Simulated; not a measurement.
These are results of an electronic-structure code, DFT PBE, scalar-relativistic, plane waves, PAW, not measurements. The screen uses 420 eV, coarse Γ-centred meshes (up to 0.6 Å⁻¹ on the start cell), Gaussian smearing of 0.2 eV, tolerances of 0.08 eV/Å and 0.8 GPa and 16 steps at most, with the symmetry of each start kept. No spin polarisation. Energies are free energies per atom, good to about 0.1 eV/atom between metallic cells, end volumes are rough, and groups of ends are read at 0.1 Å.

Two unrelaxed guesses for Ba₃Mg₂:

A.

```
Ba Mg
1.0
     5.03045    0.00000    0.00000
    -2.51523    4.35650    0.00000
     0.00000    0.00000    7.81216
Ba Mg
3 2
Cartesian
  0.0000 2.9043 3.9061
  2.5152 1.4522 3.9061
  0.0000 0.0000 3.9061
  0.0000 0.0000 1.2745
  0.0000 0.0000 6.5376
```

B.

```
Ba Mg
1.0
     5.11318    0.00000    0.00000
    -2.55659    4.42814    0.00000
     0.00000    0.00000    7.14328
Ba Mg
3 2
Cartesian
  0.0000 2.9521 0.0000
  2.5566 1.4760 0.0000
  0.0000 0.0000 0.0000
  0.0000 0.0000 2.6475
  0.0000 0.0000 4.4957
```

Task: Compare their energies before and after the relaxation.

Result: As given, A is lower by 0.44 eV/atom. Relaxed, both fall into the same structure. A goes from P6/mmm at 34.2 Å³/atom to P6/mmm at 90.7 Å³/atom and gains 1.33 eV/atom. B goes from P6/mmm at 32.3 Å³/atom to P6/mmm at 90.4 Å³/atom and gains 1.76 eV/atom. The closest pair in A goes from Mg–Mg at 2.55 Å to Mg–Mg at 3.04 Å. The closest pair in B goes from Mg–Mg at 1.85 Å to Mg–Mg at 3.04 Å. At the end, in A: Ba on a site of symmetry -6m2 has 6 Ba at 4.18 Å and 6 Mg at 5.44 Å; around Ba on a site of symmetry 6/mmm lie 2 Mg at 3.48 Å and 6 Ba at 4.18 Å; Mg has 1 Mg at 3.04 Å, 1 Ba at 3.48 Å and 6 Ba at 5.44 Å. The lowest end among all the guesses of this search lies 0.74 eV/atom under the better of the two.

Cost: of two of the runs behind this (PBE cell relaxation; inputs of 5 atoms), the shorter took 72 s of wall time and the longer 75 s, on one thread of Arm Neoverse V1. Launch command: `dft run input.yaml --threads 1 --pin off --max-ram 2560MiB --backend cpu --events-out ev --progress --plain --runs-dir out`. The hosts were shared, and the program was a development build.
